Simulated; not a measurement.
# Relaxing an invented GeSe₃ structure

Computed with an electronic-structure code, DFT PBE, scalar-relativistic, plane waves, PAW. Cutoff 420 eV, Gaussian smearing, Γ-centred meshes. Cell and atoms relax first on a coarse mesh and then on a finer one. In between, the cell is made exact in the group found at 0.06 Å. In metals the finer mesh still leaves noise of several meV/atom or more. The steps can't lower the symmetry of their start. No spin polarisation.

The cell of GeSe₃ is invented: 6-connected net, bridging atoms on its edges (P6_3/mmc, No. 194). Lengths were set from tabulated atomic sizes, so they are only a guess.

```cif
data_structure
_symmetry_space_group_name_H-M 'P6_3/mmc'
_symmetry_Int_Tables_number 194
_cell_length_a 6.9613
_cell_length_b 6.9613
_cell_length_c 11.9502
_cell_angle_alpha 90.000
_cell_angle_beta 90.000
_cell_angle_gamma 120.000
_cell_volume 501.52
loop_
_atom_site_label
_atom_site_type_symbol
_atom_site_symmetry_multiplicity
_atom_site_Wyckoff_symbol
_atom_site_fract_x
_atom_site_fract_y
_atom_site_fract_z
_atom_site_occupancy
Ge1 Ge 2 a 0.00000 0.00000 0.50000 1
Ge2 Ge 2 d 0.66667 0.33333 0.25000 1
Se1 Se 12 k 0.83333 0.66667 0.37500 1
```

The zero of energy is the elements' standard structures at the same level; no fitted shifts are applied.

Task: What does it relax into?

Result: The symmetry stays P6_3/mmc (No. 194). The volume per atom grows by 19.0 %, from 31.3 to 37.3 Å³. The shortest distance goes from 2.50 Å (Ge–Se) to 2.38 Å (Se–Se). The ratio c/a of the conventional cell changes by a factor of 0.67. The energy falls by about 0.40 eV/atom (the start's value is from the coarse mesh). Conventional cell: a = 8.445 Å, c = 9.666 Å. Ge on a site of symmetry -3m is surrounded by 6 Se at 2.67 Å; Ge on a site of symmetry -6m2 is surrounded by 6 Se at 2.77 Å; around Se lie 1 Se at 2.38 Å and 2 Ge at 2.67–2.77 Å.

```cif
data_structure
_symmetry_space_group_name_H-M 'P 1'
_symmetry_Int_Tables_number 1
_cell_length_a 8.4446
_cell_length_b 8.4446
_cell_length_c 9.6656
_cell_angle_alpha 90.000
_cell_angle_beta 90.000
_cell_angle_gamma 120.000
_cell_volume 596.92
loop_
_atom_site_label
_atom_site_type_symbol
_atom_site_fract_x
_atom_site_fract_y
_atom_site_fract_z
_atom_site_occupancy
Ge1 Ge 0.00000 0.00000 0.50000 1
Ge2 Ge 0.00000 0.00000 0.00000 1
Ge3 Ge 0.66667 0.33333 0.25000 1
Ge4 Ge 0.33333 0.66667 0.75000 1
Se1 Se 0.83793 0.67585 0.37306 1
Se2 Se 0.83793 0.16207 0.37306 1
Se3 Se 0.32415 0.16207 0.37306 1
Se4 Se 0.67585 0.83793 0.62694 1
Se5 Se 0.16207 0.83793 0.62694 1
Se6 Se 0.16207 0.32415 0.62694 1
Se7 Se 0.83793 0.67585 0.12694 1
Se8 Se 0.83793 0.16207 0.12694 1
Se9 Se 0.32415 0.16207 0.12694 1
Se10 Se 0.67585 0.83793 0.87306 1
Se11 Se 0.16207 0.83793 0.87306 1
Se12 Se 0.16207 0.32415 0.87306 1
```

Task: Give its energy and gap.

Result: The formation energy is +0.11 eV/atom. The gap on the 6×6×4 mesh of the 16-atom cell is 0 eV (a metal).

A positive value: parting into the elements would lower its energy.

The last run used Gaussian smearing of 0.10 eV. The reference form of Se is held partly by dispersion forces, which this level lacks. A structure relaxed within its symmetry needn't be a true minimum.

Wall time of the runs with 16 atoms in the input, where recorded: PBE single point, 20 s; PBE cell relaxation (2 runs), 7 to 7.1 min each. They ran on one thread of Arm Neoverse V2. Launch command: `dft run input.yaml --threads 1 --pin off --max-ram 2560MiB --backend cpu --events-out ev --progress --plain --runs-dir out`. Each time covers all that its run computed. The hosts were shared, so the times are rough. The program was a development build.
